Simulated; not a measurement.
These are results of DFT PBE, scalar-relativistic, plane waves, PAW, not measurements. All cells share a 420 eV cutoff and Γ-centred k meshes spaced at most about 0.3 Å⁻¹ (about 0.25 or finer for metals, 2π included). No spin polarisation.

Temperature and zero-point effects are left out.

Two forms of BP4 were relaxed alike.

1.

```xyz
5
Lattice="3.1897 0.0000 0.0000 -1.5949 2.7624 0.0000 0.0000 0.0000 7.7829" Properties=species:S:1:pos:R:3 pbc="T T T"
B     0.0000    0.0000    0.0000
P     0.0000    1.8416    6.6649
P     0.0000    1.8416    3.2098
P     1.5949    0.9208    1.1180
P     1.5949    0.9208    4.5731
```

2.

```xyz
5
Lattice="4.1605 0.0000 0.0000 0.0000 4.1605 0.0000 0.0000 0.0000 5.1755" Properties=species:S:1:pos:R:3 pbc="T T T"
B     2.0803    2.0803    0.0000
P     2.0803    0.0000    0.0000
P     0.0000    2.0803    0.0000
P     0.0000    0.0000    1.2131
P     0.0000    0.0000    3.9625
```

Question: Which is lower in energy, and by how much?

Answer: Cell 1 is lower, by 162 meV/atom. Cell 1 has space group P-3m1 (No. 164), 13.7 Å³/atom and no gap on its mesh; cell 2 has space group P4/mmm (No. 123), 17.9 Å³/atom and no gap. Counting P atoms around B (those within 1.25 times the shortest such distance or 1.15 times the sum of covalent radii, 1.27 where that leaves under three), cell 1 has B 6 and cell 2 has B 4. Cell 1 and cell 2 both hold P–P nets. Even the lower one lies +0.43 eV/atom against the reference forms of the elements (uncorrected), so neither is stable at this level. Both come from invented guesses. The lowest form computed isn't among them: it has space group P-6m2 (No. 187), 19.2 Å³/atom and lies 21 meV/atom below the best shown.

Weakly bound directions are ill-defined at this level, which has no dispersion term (P-3m1, P4/mmm), and this can change margins and order among such cells. In P-3m1, P4/mmm an odd number of electrons in the primitive cell allows no gap without spin; a larger cell or a magnetic state could open one. Cells relaxed within their symmetry can be saddle points. Some candidate types were left out of the draw beforehand, so a known form may be missing.
